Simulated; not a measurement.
Trial structures of BaZr2O5: starts and ends

Computed with DFT PBE, scalar-relativistic, plane waves, PAW. All cells share a 420 eV cutoff and Γ-centred k meshes spaced about 0.3 Å⁻¹ or finer (0.25 for metals, 2π included). No spin polarisation in the final relaxations.

Each guess was relaxed in cell and atoms at zero pressure, within the symmetry of its start. Temperature and zero-point effects are left out. Coordination counts O atoms around Ba and Zr (those within 1.25 times the shortest such distance or 1.15 times the sum of covalent radii, 1.27 where that leaves under three; a plus sign parts nearer from farther groups).

| guess | made from | start group | V start (Å³/atom) | end group | V end (Å³/atom) | coordination at the end | gap on mesh (eV) | E over the lowest end (meV/atom) |
| --- | --- | --- | --- | --- | --- | --- | --- | --- |
| 1 | a cell proposed by chemical analogy | Cmcm | 13.8 | ? | ? | ? | ? | ? |
| 2 | a cell proposed by chemical analogy | I4_1/amd | 13.8 | I4_1/amd | 14.7 | Ba 8+4, Zr 6 | 3.13 | 0 |
| 3 | random cell | P4/mmm | 17.9 | P4/mmm | 17.7 | Ba 8, Zr 5 | 1.68 | 83 |
| 4 | a cell proposed by chemical analogy | Cmmm | 13.8 | Cmmm | 14.6 | Ba 12, Zr 6 | 2.80 | 15 |

Guess 1 as it starts:

```cif
data_structure
_symmetry_space_group_name_H-M 'Cmcm'
_symmetry_Int_Tables_number 63
_cell_length_a 4.0000
_cell_length_b 10.4000
_cell_length_c 10.6500
_cell_angle_alpha 90.000
_cell_angle_beta 90.000
_cell_angle_gamma 90.000
_cell_volume 443.04
loop_
_atom_site_label
_atom_site_type_symbol
_atom_site_symmetry_multiplicity
_atom_site_Wyckoff_symbol
_atom_site_fract_x
_atom_site_fract_y
_atom_site_fract_z
_atom_site_occupancy
Ba1 Ba 4 c 0.50000 0.31000 0.75000 1
Zr1 Zr 8 f 0.00000 0.13500 0.56500 1
O1 O 8 f 0.50000 0.45200 0.61500 1
O2 O 8 f 0.50000 0.18900 0.93000 1
O3 O 4 c 0.50000 0.26500 0.25000 1
```

Task: Fill in the missing row: what does this guess relax into, and where does it rank?

Result: It ends in space group Cmcm (No. 63), with a = 3.847 Å, b = 12.120 Å, c = 11.738 Å, 17.1 Å³/atom and a gap of 4.06 eV. It lies 93 meV/atom over the lowest end, above guess 3 and so the highest of the set. Counting O atoms around Ba and Zr, this end has Ba 6, Zr 5 and the lowest (guess 2) has Ba 8+4, Zr 6.

Space group Cmcm (No. 63). a = 3.847 Å, b = 12.120 Å, c = 11.738 Å, α = 90.00°, β = 90.00°, γ = 90.00°
```tsv
atom	site	symmetry	x	y	z
Ba	4c	m2m	0.5000	0.3047	0.7500
Zr	8f	m..	0.0000	0.1121	0.5722
O	8f	m..	0.5000	0.4518	0.5970
O	8f	m..	0.5000	0.1747	0.9413
O	4c	m2m	0.5000	0.3386	0.2500
```

The zero of energy is the elements' standard structures at the same level (O₂ as a molecule); no fitted shifts are applied.

Task: Is the lowest end bound against the elements?

Result: Yes: its formation energy is −3.267 eV/atom. It lies below the elements, which doesn't yet make it stable against other compounds or structures.

Kohn–Sham gaps at this level usually fall short of measured ones. With atoms moved at random, Cmmm and P4/mmm came back. Without a clear test, and held by symmetry: I4_1/amd and Cmcm. A lower structure may well exist outside this small set. Some types were kept out of the candidates beforehand, so the set may lack a known form.

The four ends fall into two groups: the two denser ones, with six-coordinate Zr and twelve O atoms counted around Ba, lie within 15 meV/atom of each other, while the two open ones, with five-coordinate Zr and fewer O neighbours around Ba, lie at 83 and 93 meV/atom. This fits a largely ionic oxide of d⁰ Zr⁴⁺ and large Ba²⁺, where fuller oxygen shells generally improve the electrostatic energy. Since Ba and Zr lose neighbours together, their separate shares in the cost can't be told apart.

Density doesn't settle the order within either group: Cmmm is marginally denser than I4_1/amd yet higher, and guess 1 is denser than guess 3 yet also higher. Nor does the gap follow stability or Zr coordination, as the two five-coordinate ends have the narrowest and widest gaps. With band edges expected to be mainly O 2p and Zr 4d, the linkage and distortion of the polyhedra probably matter as well. The decisive test for the compound would be against BaZrO3 plus ZrO2, a far stricter reference than the elements.

Time and hardware: 8 of the runs behind this (PBE cell relaxation; inputs of 8 to 16 atoms) took 26 s to 19 min of wall time each (median 98 s), on one thread of Arm Neoverse V2. Launch command: `dft run input.yaml --threads 1 --pin off --max-ram 2560MiB --backend cpu --events-out ev --progress --plain --runs-dir out`. The hosts were shared with other jobs. The program was a development build.
